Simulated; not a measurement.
## How an unstable BeS structure lowers its energy

All numbers below come from DFT PBE, scalar-relativistic, plane waves, PAW. Settings: cutoff 420 eV, Γ-centred meshes no coarser than 0.19 Å⁻¹ for metals and 0.3 Å⁻¹ for insulators (2π included), Gaussian smearing.

The start was the CuAu (L1_0) type (P4/mmm, No. 123), relaxed within its symmetry, which ended in Pm-3m (No. 221). A cell of 8 atoms (4 times the primitive one) was then disturbed at random, relaxed without symmetry and relaxed once more on a fine mesh. For metals, differences of a few meV/atom aren't resolved.

Before:

Space group Pm-3m (No. 221). a = 2.926 Å, b = 2.926 Å, c = 2.926 Å, α = 90.00°, β = 90.00°, γ = 90.00°
```
atom site symmetry x y z
  Be    1b m-3m  0.5000  0.5000  0.5000
   S    1a m-3m  0.0000  0.0000  0.0000
```

After:

Space group P6_3mc (No. 186). a = 3.439 Å, b = 3.439 Å, c = 5.667 Å, α = 90.00°, β = 90.00°, γ = 120.00°
| atom | site | symmetry | x | y | z |
| --- | --- | --- | --- | --- | --- |
| Be | 2b | 3m. | 0.3333 | 0.6667 | 0.1879 |
| S | 2b | 3m. | 0.6667 | 0.3333 | 0.0621 |

Task: Is this a distortion of the same structure or a reconstruction, and what lowers the energy?

Result: A reconstruction, from Pm-3m (No. 221) to P6_3mc (No. 186). Be–S bonds form, at 2.11 Å where the closest pair was 2.53 Å apart; the metal becomes a semiconductor on the mesh (3.71 eV). The result is the wurtzite structure.

Task: What does it gain?

Result: 1513 meV/atom, with the volume going from 12.53 to 14.51 Å³/atom. Against the elements the energy goes from 0.45 to -1.06 eV/atom.

This CsCl-type form isn't the usual stable structure of the compound.

Cost: 4 runs of about 4.3 core-minutes in all, on Arm Neoverse V2 (shared hosts).